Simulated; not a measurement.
A relaxed cell of MgCd3S4 is given with its symmetry left out. The cell was found from a structure generator's guess, not taken from experiment.

Method: DFT PBE, scalar-relativistic, plane waves, PAW. Cutoff 420 eV, Γ-centred mesh, Gaussian smearing, no spin polarisation.

```
Mg Cd S
1.0
     5.86740    0.00000    0.00000
     0.00000    5.86740    0.00000
     0.00000    0.00000    5.86740
Mg Cd S
1 3 4
Direct
  0.50000 0.50000 0.50000
  0.00000 0.00000 0.50000
  0.00000 0.50000 0.00000
  0.50000 0.00000 0.00000
  0.74347 0.74347 0.74347
  0.74347 0.25653 0.25653
  0.25653 0.74347 0.25653
  0.25653 0.25653 0.74347
```

Energies over the elements count from the elements' standard structures at the same level, with no fitted energy shifts.

(1) Find its symmetry and describe it.

(2) How far does it lie from the elements in energy?

(3) Is it a metal?

## Answers

(1) P-43m (No. 215), with Mg and Cd ordered on zinc blende sites. Conventional cell: a = 5.867 Å. Mg is surrounded by 4 S at 2.47 Å; around Cd lie 4 S at 2.56 Å; S has 1 Mg at 2.47 Å and 3 Cd at 2.56 Å.

(2) −0.850 eV/atom. A negative formation energy is needed for stability but isn't enough: competing phases decide.

(3) No, the gap on the 6×6×6 mesh is 1.57 eV.

The last run used a 6×6×6 mesh for its 8-atom cell and Gaussian smearing of 0.02 eV. Kohn–Sham gaps at this level usually fall short of measured ones. The reference form of S is held partly by dispersion forces, which this level lacks. A later test with randomly moved atoms came back to the same energy, though modes that don't fit the test's cell weren't probed.

Wall times with 8 atoms in the input, where recorded: PBE single point, 3 s; PBE cell relaxation (2 runs), 14 to 25 s each. They ran on one thread of AMD EPYC 9R45 (Zen 5). Launch command: `dft run input.yaml --threads 1 --pin off --max-ram 2560MiB --backend cpu --events-out ev --progress --plain --runs-dir out`. The times give a sense of scale, and aren't a controlled comparison. The hosts were shared, so the times are rough. The program was a development build.
